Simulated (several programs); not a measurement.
## Many methods on one cell: CaF2 (fluorite)

Measured values to be reproduced:
- volume: 13.59 Å³ an atom (from the lattice constants; cubic lattice constant; 300 K; a printed reference work on crystal parameters and ion channeling angle data)

CaF2 in the fluorite structure, relaxed with r2SCAN in the unnamed code, was computed with several methods. It is cubic, Fm-3m (No. 225); conventional cell a = 5.439 Å, 13.41 Å³ an atom. Around Ca lie 8 F at 2.36 Å; around F lie 4 Ca at 2.36 Å. (Simulation; spin polarisation is off.)

```xyz
3
Lattice="0.0000 2.7196 2.7196 2.7196 0.0000 2.7196 2.7196 2.7196 0.0000" Properties=species:S:1:pos:R:3 pbc="T T T"
Ca    0.0000    0.0000    0.0000
F     1.3598    1.3598    1.3598
F     4.0794    4.0794    4.0794
```

Gaps and times are for a single point on this cell; volume and bulk modulus come from each method's own relaxation or energy curve at fixed shape. Times are rough, from shared hosts (Arm Neoverse N1; Arm Neoverse V1; Intel Xeon Platinum 8259CL CPU @ 2.50GHz). A dagger marks a closed or tiny gap in a crystal that DFT finds insulating: a failure of the method or a wrong SCF state. PM6 (MOPAC), PM7 (MOPAC), GFN1-xTB (tblite), GFN2-xTB (tblite) treat a cluster of cells at its zone centre, which samples few k points: where these miss a band edge, the gap comes out too large for that reason alone. Gaps from k meshes are read at a limited set of points (mesh, symmetry points, PBE's band edges), so each method's own least gap may be somewhat smaller. xTB and the PM methods were fitted mostly to molecules, and can miss a solid's gap by electronvolts. Minimal bases can be far off for gaps. Times of the plane-wave ladder aren't listed, since it ran on unlike processors and cards. GLLB-SC's gap includes the derivative discontinuity. G0W0 is at finite bands, cutoff and mesh. d marks a direct gap, i an indirect one (no mark: not told apart), a dash a value that wasn't computed or didn't pass its checks.

| method | kind | gap (eV) | own volume (Å³/atom) | bulk modulus (GPa) | atoms computed | processor time |
| --- | --- | --- | --- | --- | --- | --- |
| PBEsol | semilocal | – | 13.27 | – | 3 | – |
| light PBE (260 eV and a coarse mesh) | light plane-wave | 7.48 i | – | – | 3 | 0.91 s |
| LDA | semilocal | 7.00 i | 12.59 | – | 3 | – |
| PBE | semilocal | 7.38 i | 13.94 | 78 | 3 | – |
| r2SCAN | semilocal | 8.03 i | 13.41 | 90 | 3 | – |
| PM7 (MOPAC) | semi-empirical | 0.00† | – | – | cluster | – |
| PM6 (MOPAC) | semi-empirical | 9.86 | – | – | cluster | – |
| G0W0@LDA (140 eV screening cutoff) | many-body | 10.50 | – | – | 3 | – |
| GFN1-xTB (DFTB+) | tight binding | 2.71 i | – | – | 3 | – |
| G0W0@r2SCAN (140 eV screening cutoff) | many-body | 10.82 | – | – | 3 | – |
| GLLB-SC (GPAW) | model potential | 13.05 | – | – | 3 | – |
| GFN2-xTB (tblite) | tight binding | 3.77 | – | – | cluster | – |
| GFN1-xTB (tblite) | tight binding | 0.72† | – | – | cluster | – |
| PBE/SZV (CP2K) | small basis | 4.15 i | – | – | 3 | – |
| G0W0@HSE06 (140 eV screening cutoff) | many-body | 11.44 | – | – | 3 | – |
| PBE/DZVP (CP2K) | small basis | 7.40 i | 14.22 | 75 | 3 | – |
| PBE/single zeta (GPAW) | small basis | 7.03 i | – | – | 3 | – |
| Hartree-Fock | exact exchange | 19.07 i | – | – | 3 | – |
| DDH-PBE0 | hybrid | 12.40 i | – | – | 3 | – |
| G0W0@PBE (220 eV screening cutoff) | many-body | 10.63 | – | – | 3 | – |
| r2SCAN0 | hybrid | 10.60 i | – | – | 3 | – |
| PBE0 | hybrid | 10.21 i | – | – | 3 | – |
| HSE06 | hybrid | 9.45 i | 13.62 | – | 3 | – |

Against HSE06 (9.45 eV) and with closed or daggered gaps left aside, the nearest gap at the points sampled is that of PM6 (MOPAC) (+0.41 eV) and the farthest that of Hartree-Fock (+9.62 eV). HSE06 is only a yardstick of convenience: for gaps this wide it usually falls short of measured ones, so a larger value can be the better one.

Volumes against r2SCAN's: PBEsol -1.0 %, LDA -6.1 %, PBE +3.9 %, PBE/DZVP (CP2K) +6.0 %, HSE06 +1.6 %.

The two programs disagree on GFN1-xTB's gap by more than sampling explains, so neither value is safe.

Comparison with experiment:
- Volume, measured 13.59 Å³ an atom: PBEsol -2.3 %, LDA -7.3 %, PBE +2.6 %, r2SCAN -1.3 %, PBE/DZVP (CP2K) +4.6 %, HSE06 +0.3 %.
The calculations are for a static lattice; samples hold vibrations, temperature and, in optical gaps, excitons. A measured value is shown where most reports agree with it, and only for the quantities listed.
